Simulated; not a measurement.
## Relaxing cadmium (omega (AlB2-type))

Theory: DFT, r2SCAN, plane waves (500 eV) with PAW, scalar-relativistic. (PAW data from PBE, frozen cores regenerated.)

k-point mesh 7×7×10, Fermi-Dirac smearing 0.1 eV, no spin polarisation. Cell and atoms relax.

Starting structure:

```
Cd
1.0
     4.95941    0.00000    0.00000
    -2.47970    4.29497    0.00000
     0.00000    0.00000    3.04012
Cd
3
Direct
  0.00000 0.00000 0.00000
  0.33333 0.66667 0.50000
  0.66667 0.33333 0.50000
```

The pressure at the start is 1.9 GPa. By how much does the volume change?

From 21.59 to 22.37 Å³ per atom, 3.6 %. The final cell has a = 5.050 Å, c = 3.038 Å (c/a = 0.602).

How much energy does the relaxation gain?

5.3 meV per atom.

Path of the relaxation (the plane waves are chosen anew near the end, which can shift the energy a little):

```
step  E − E(final) (meV/atom)  V (Å³/atom)  P (GPa)  max force (eV/Å)
   0                     5.27       21.585     1.94             0.000
   1                     1.11       22.523    -0.30             0.000
   2                     0.74       22.400    -0.05             0.000
   3                     0.60       22.386    -0.03             0.000
   4                     0.57       22.372    -0.01             0.000
   5                     0.00       22.372     0.01             0.000
```

Run time: the r2SCAN relaxation behind this (3 atoms in its input) took 86 s (wall time) on one thread of Intel Xeon Platinum 8259CL (Skylake/Cascade Lake). Launch command: `dft run input.yaml --threads 1 --pin off --max-ram 3584MiB --backend cpu --events-out ev --progress --plain --runs-dir out`. The host was shared, so the time is rough. The program was a development build.
